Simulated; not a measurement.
A surface is cut from this relaxed crystal of BaAu2:

Space group P6/mmm (No. 191). a = 4.880 Å, b = 4.880 Å, c = 4.232 Å, α = 90.00°, β = 90.00°, γ = 120.00°
```csv
atom,site,symmetry,x,y,z
Ba,1a,6/mmm,0.0000,0.0000,0.0000
Au,2d,-6m2,0.3333,0.6667,0.5000
```

Miller indices refer to the conventional cell of P6/mmm (No. 191), a = 4.880 Å, b = 4.880 Å, c = 4.232 Å, α = 90.00°, β = 90.00°, γ = 120.00°.

The (100) slab of 9 planes, 11.3 Å thick with 15 Å of vacuum as cut; outer planes Au (top) and Au (bottom).

These are results of DFT PBE, scalar-relativistic, plane waves, PAW, not measurements. Plane waves to 420 eV, a k mesh through Γ of 7×8×1 on the computed 9-atom cell and Gaussian smearing (0.10 eV); no spin polarisation. A dipole correction removes the field between periodic images along c.

The slab's inner planes relax by over 3 % too, so it holds no bulk-like region.

Results for the relaxed slab:

```yaml
Surface_energy_mean_of_both_faces: 0.60 J/m²
Work_function: 4.07 eV
```

Relaxation lowers the energy by 0.009 J/m² a face; the largest move is 0.086 Å.

```csv
plane (bottom to top),atoms,"spacing to next, bulk (Å)",relaxed (Å),change (%)
1,Au,1.409,1.304,-7.4
2,Ba,1.409,1.506,+6.9
3,Au,1.409,1.337,-5.1
4,Au,1.409,1.402,-0.5
5,Ba,1.409,1.402,-0.5
6,Au,1.409,1.337,-5.1
7,Au,1.409,1.506,+6.9
8,Ba,1.409,1.304,-7.4
9,Au,,,
```

With no bulk-like middle, the error of these values can't be bounded. Other terminations of this plane can be more stable.

Spin-orbit coupling is left out, which matters for the bands of heavy elements. The AlB2 structure is a prototype's; whether BaAu2 takes it wasn't checked.

γ = (E_slab − N·E_bulk)/2A = 1.541 eV / (2 × 20.65 Å²) = 37.3 meV/Å² = 0.60 J/m², with N = 9 atoms. The top two spacings change in opposite senses (-7.4 and +6.9 %).

The alternating change in the top two spacings is less a contraction of the outermost layer than a shift of gold against barium. The -7.4 and +6.9 % changes nearly cancel, so the Au–Au separation across the barium plane is almost preserved: the two gold planes move inward together while the barium between them barely moves. This cut severs two of the three honeycomb Au–Au bonds of each surface gold atom, and the one left runs along the surface normal and acts as a stiff strut. The inward pull probably comes from the attraction between electron-rich gold and the barium beneath, no longer balanced by barium outside. The next Au–Au spacing takes up the shift, shrinking by 5.1 %.

Relaxation recovers only 0.009 J/m², so the surface energy of 0.60 J/m² is essentially the cost of cleavage. The work function of 4.07 eV lies between those of elemental barium and gold, as expected for gold charged by an electropositive partner. The single-cell surface period leaves open whether the undercoordinated gold would pair up or reconstruct laterally.

Wall-clock times, where recorded: PBE cell relaxation (3 atoms), 20 s; PBE single point (2 runs, 3 to 9 atoms), 7.6 to 46 s each; PBE relaxation (9 atoms), 2.6 min. They ran on 4 threads of Arm Neoverse V1. Launch command: `dft run input.yaml --threads 4 --pin off --max-ram 10240MiB --backend cpu --events-out ev --progress --plain --runs-dir out`. Each time covers all that its run computed. The hosts were shared with other jobs. The program was a development build.
